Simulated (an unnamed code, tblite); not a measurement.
# CdHgS₂ with GFN2-xTB from a Python script

These are simulated results from tblite 0.8.0, not measurements. The cell was built from a prototype and was relaxed with r2SCAN in plane waves (unnamed code). It may be hypothetical. All runs are without spin polarisation.

The symmetry is I-42d (No. 122, tetragonal); conventional cell a = 5.899 Å, c = 11.825 Å, 25.72 Å³ an atom. Cd has 4 S at 2.54 Å; S has 2 Cd at 2.54 Å and 2 Hg at 2.57 Å; Hg has 4 S at 2.57 Å.

tblite solves periodic systems at the zone centre alone, so the script builds a cluster of 2×2×1 conventional cells (64 atoms), which folds in a coarse mesh of k points.

run.py reads:

```python
import json
from ase import Atoms
from ase.build import make_supercell
from ase.units import Bohr, GPa, Hartree
from tblite.interface import Calculator

atoms = Atoms(['Cd', 'S', 'Cd', 'S', 'Hg', 'S', 'Hg', 'S'],
              cell=[[-2.94939948, 2.94939948, 5.91232665], [2.94939948, -2.94939948, 5.91232665], [2.94939948, 2.94939948, -5.91232665]],
              scaled_positions=[[0.0, 0.0, 0.0], [0.375, 0.371443746, 0.496443746], [0.75, 0.25, 0.5], [0.121443746, 0.625, -0.003556254], [0.5, 0.5, 0.0], [0.875, 0.878556254, 0.503556254], [0.25, 0.75, 0.5], [0.628556254, 0.125, 0.003556254]],
              pbc=True)
cluster = make_supercell(atoms, [[0, 2, 2], [2, 0, 2], [1, 1, 0]])
calc = Calculator('GFN2-xTB', cluster.numbers, cluster.positions / Bohr, lattice=cluster.cell[:] / Bohr, periodic=cluster.pbc)
calc.set('temperature', 0.02 / Hartree)
calc.set('max-iter', 150)
res = calc.singlepoint()
levels = res.get('orbital-energies') * Hartree
nv = round(res.get('orbital-occupations').sum() / 2)
cells = len(cluster) // len(atoms)
out = {'energy_per_cell': res.get('energy') * Hartree / cells, 'homo': levels[nv - 1], 'lumo': levels[nv],
       'stress': (-res.get('virial') * Hartree / cluster.get_volume() / GPa).tolist(), 'charges': res.get('charges')[:len(atoms)].tolist(), 'electrons': 2 * nv / cells}
json.dump(out, open('results.json', 'w'))
for key, value in out.items():
    print(key, value)
```

Command: `python run.py`.

The log:

```
------------------------------------------------------------
  cycle        total energy    energy error   density error
------------------------------------------------------------
      1     -122.0295277277  -1.2226537E+02   3.9597602E-01
      2     -128.5115937162  -6.4820660E+00   1.3692494E-01
      3     -128.7095413376  -1.9794762E-01   5.8716445E-02
      4     -128.7110766352  -1.5352976E-03   2.6467755E-02
      5     -128.7127842743  -1.7076391E-03   1.7735303E-02
      6     -128.7167704838  -3.9862096E-03   1.2282824E-02
      7     -128.7126953572   4.0751267E-03   9.5224462E-03
      8     -128.7182956004  -5.6002432E-03   1.3550958E-03
      9     -128.7182987862  -3.1858435E-06   9.8587036E-04
     10     -128.7183042214  -5.4352115E-06   7.4493289E-04
     11     -128.7183361541  -3.1932717E-05   9.9806238E-05
     12     -128.7183362380  -8.3897390E-08   3.5411345E-05
     13     -128.7183362729  -3.4853798E-08   2.5560685E-05
     14     -128.7183363042  -3.1298640E-08   7.2607182E-06
------------------------------------------------------------

energy_per_cell -437.825542198409
homo -9.533680681811703
lumo -9.53368067476701
stress [[3.971962455699518, -6.276787903290115e-07, -3.706797132469549e-06], [-6.276787903251916e-07, 3.971962821182193, -6.673862312923833e-07], [-3.7067971321415278e-06, -6.673862313394963e-07, 4.710253686497212]]
charges [0.25445112718128293, -0.3449259343382667, 0.2544602331061776, -0.344922568058749, 0.43537017962823654, -0.34492677827316554, 0.43538361679883697, -0.3449238494111942]
electrons 32.0
```

The cycle table is in hartree for the whole cluster, and the lines after it are in eV (the energy for one cell). The printed stress is in GPa and positive in compression, and the pressure is its mean diagonal.

GFN2-xTB gives no gap at the points read. On the same cell, plane-wave PBE (unnamed code, 6×6×6 k points and the special points) gives a gap of 0.29 eV and r2SCAN a gap of 0.64 eV; on shared hosts these took about 40 and 98 core-seconds on the 8-atom cell. Spin-orbit coupling, left out in all these runs, can cut or reorder the gap by tenths of an eV, up to about 1 eV with Pb or Bi.

The same script was run on cells scaled at fixed shape and fractional coordinates:

| volume (Å³/atom) | energy (meV/atom) | pressure (GPa, positive in compression) | gap (eV) |
| --- | --- | --- | --- |
| 22.63 | 124.4 | 8.98 | 0.30 |
| 24.17 | 51.2 | 6.68 | 0.00 |
| 25.72 | 0.0 | 4.22 | 0.00 |
| 27.26 | -27.6 | 1.80 | 0.00 |
| 28.80 | -36.8 | 0.13 | 0.00 |

The minimum lies beyond the largest of these volumes.

xTB was fitted mostly to molecules, and a small cluster samples few k points, so gaps, pressures and kinks along a curve can be far from a solid's.

Spin-orbit coupling is left out; in compounds of Pb, Bi, Tl or Hg it can lower a gap by up to about 1 eV, split its edges or invert the bands.
